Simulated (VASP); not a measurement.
Set up this calculation in VASP 6.6.1, as the native input.

```
Task                   : single point
Functional             : PBE
Potentials or basis    : VASP PAW PBE potentials, release 64 (B, P)
Cutoff                 : 520 eV
k mesh                 : 18 × 18 × 1
Occupations            : gaussian, width 0.1 eV
Spin                   : no spin polarisation
Dipole correction      : yes
Further INCAR settings : ALGO = Normal; EDIFF = 1e-06; NBANDS = 14
```

The structure of BP2 lies in POSCAR:

```
BP2
1.0
    2.9756425603     -0.0000000029      0.0000000000
   -1.4878212776      2.5769820512      0.0000000000
    0.0000000000      0.0000000000     29.0535305079
B P
1 2
Direct
    0.0000000000      0.0000000000      0.2757240856
    0.6666666667      0.3333333333      0.3162847576
    0.3333333333      0.6666666667      0.2351634136
```

The cell was built by a generator and needn't be a form met in nature.

The cell isn't the ideal one: species swapped into a sheet of the CoS2 type.

The input as run:

INCAR

```
SYSTEM = BP2
PREC = Accurate
ENCUT = 520
EDIFF = 1E-6
ISMEAR = 0
SIGMA = 0.1
LREAL = .False.
LASPH = .True.
NELM = 100
ALGO = Normal
ISIF = 2
LWAVE = .False.
LCHARG = .False.
LDIPOL = .True.
IDIPOL = 3
DIPOL = 0.5 0.5 0.276
GGA = PE
NBANDS = 14
```

KPOINTS

```
Automatic mesh
0
Gamma
  18 18 1
  0 0 0
```

Potentials or basis: VASP PAW PBE potentials, release 64 (B, P).

Run with:

```sh
$ cat potpaw_PBE.64/B/POTCAR potpaw_PBE.64/P/POTCAR > POTCAR
$ mpirun -np 1 vasp_std > vasp.out
```

It gave:

```
Largest force          : 0.029 eV/Å
Band gap on the k mesh : none (metal or under the smearing width)
```

Run time: 100 s on 1 thread of Intel(R) Xeon(R) 6975P-C (Granite Rapids) (shared host), peak memory 0.39 GiB.
